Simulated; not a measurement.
# Relaxing Li3Bi in the D03 type

First guess:

```xyz
4
Lattice="0.0000 3.3518 3.3518 3.3518 0.0000 3.3518 3.3518 3.3518 0.0000" Properties=species:S:1:pos:R:3 pbc="T T T"
Bi    0.0000    0.0000    0.0000
Li    3.3518    3.3518    3.3518
Li    1.6759    1.6759    1.6759
Li    5.0276    5.0276    5.0276
```

Level of theory: DFT, PBE, PAW with the program's default frozen-core files, scalar-relativistic.

Cell and atoms relax within the symmetry of the start on a 11×11×11 k mesh with 0.08 eV Fermi–Dirac smearing.

The start is built from a prototype, known or not as a phase of this compound; the cutoff is 420 eV.

Spin–orbit coupling is left out, though it moves levels of the heavy atoms by tenths of an eV or more.

What is the pressure of the first guess?

0.26 GPa.

What does it relax to?

a = 6.727 Å, b = 6.727 Å, c = 6.727 Å, α = 90.00°, β = 90.00°, γ = 90.00° (conventional cell), 19.03 Å³ per atom:
```
CELL_PARAMETERS angstrom
0.00000 3.36370 3.36370
3.36370 0.00000 3.36370
3.36370 3.36370 0.00000
ATOMIC_POSITIONS crystal
Bi 0.00000 0.00000 0.00000
Li 0.50000 0.50000 0.50000
Li 0.25000 0.25000 0.25000
Li 0.75000 0.75000 0.75000
```

How much energy does the relaxation release?

0 meV/atom.

Time and hardware: the run behind this (4 atoms in its input) took 8.6 s of wall time on one thread (processor not recorded). The program was a development build.
